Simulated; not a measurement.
Theory: DFT PBE, scalar-relativistic, plane waves, PAW. All cells share a 420 eV cutoff and Γ-centred k meshes spaced at most about 0.3 Å⁻¹ (about 0.25 or finer for metals, 2π included). No spin polarisation.

All energies are static (0 K, no zero-point motion).

Two relaxed structures of Si₅C:

1.

```xyz
12
Lattice="5.3704 0.0000 0.0000 0.0000 4.8780 0.0000 -0.0107 0.0000 6.9610" Properties=species:S:1:pos:R:3 pbc="T T T"
Si    5.3527    3.7156    3.7026
Si    4.6679    1.9006    1.0438
Si    0.0070    1.2765    3.2584
Si    0.6918    4.3396    5.9171
Si    5.3287    4.2998    1.2493
Si    0.0310    1.8607    5.7117
Si    3.0693    3.4244    4.5901
Si    2.8737    4.0284    0.8922
Si    2.2904    0.9854    2.3709
Si    2.4860    1.5894    6.0688
C     2.5918    4.5820    6.0371
C     2.7679    2.1430    0.9239
```

2.

```xyz
6
Lattice="0.0000 3.5054 3.5054 3.5054 0.0000 3.5054 3.5054 3.5054 0.0000" Properties=species:S:1:pos:R:3 pbc="T T T"
Si    4.3847    4.3847    2.6260
Si    4.3847    2.6260    4.3847
Si    2.6260    4.3847    4.3847
Si    2.6260    2.6260    2.6260
Si    5.2581    5.2581    5.2581
C     0.0000    0.0000    0.0000
```

**Question.** Which form is favoured at zero pressure, and by what margin per atom?

**Answer.** Cell 1 is lower, by 0.99 eV/atom. Cell 1 has space group P2_1 (No. 4), 15.2 Å³/atom and no gap on its mesh; cell 2 has space group F-43m (No. 216), 14.4 Å³/atom and no gap. Counting Si atoms around C (those within 1.25 times the shortest such distance or 1.15 times the sum of covalent radii; the shortest distance is added where it is long for a bond), cell 1 has C 4 and cell 2 has C 16 from 2.9 Å. Cell 1 and cell 2 both hold Si–Si bonds in all directions. The lower one is the more open, so pressure narrows the difference. Even the lower one lies +0.41 eV/atom against the reference forms of the elements (uncorrected), so neither is stable at this level. In cell 1, Si on its first site is surrounded by 5 Si at 2.41–2.52 Å and 1 Si at 2.73 Å; Si on its second site is surrounded by 1 C at 1.92 Å and 4 Si at 2.41–2.57 Å; around C lie 4 Si at 1.89–1.92 Å; 3 more sites not described. In cell 2, Si on a site of symmetry 3m is surrounded by 6 Si at 2.47–2.49 Å, 3 C at 2.91 Å and 3 Si at 2.91 Å; around Si on a site of symmetry -43m lie 12 Si at 2.91 Å and 4 C at 3.04 Å; C has 16 Si at 2.91–3.04 Å (long contacts). Origin: cell 1, invented, then shaken at random and relaxed again; cell 2, invented.

Cells relaxed within their symmetry can be saddle points.
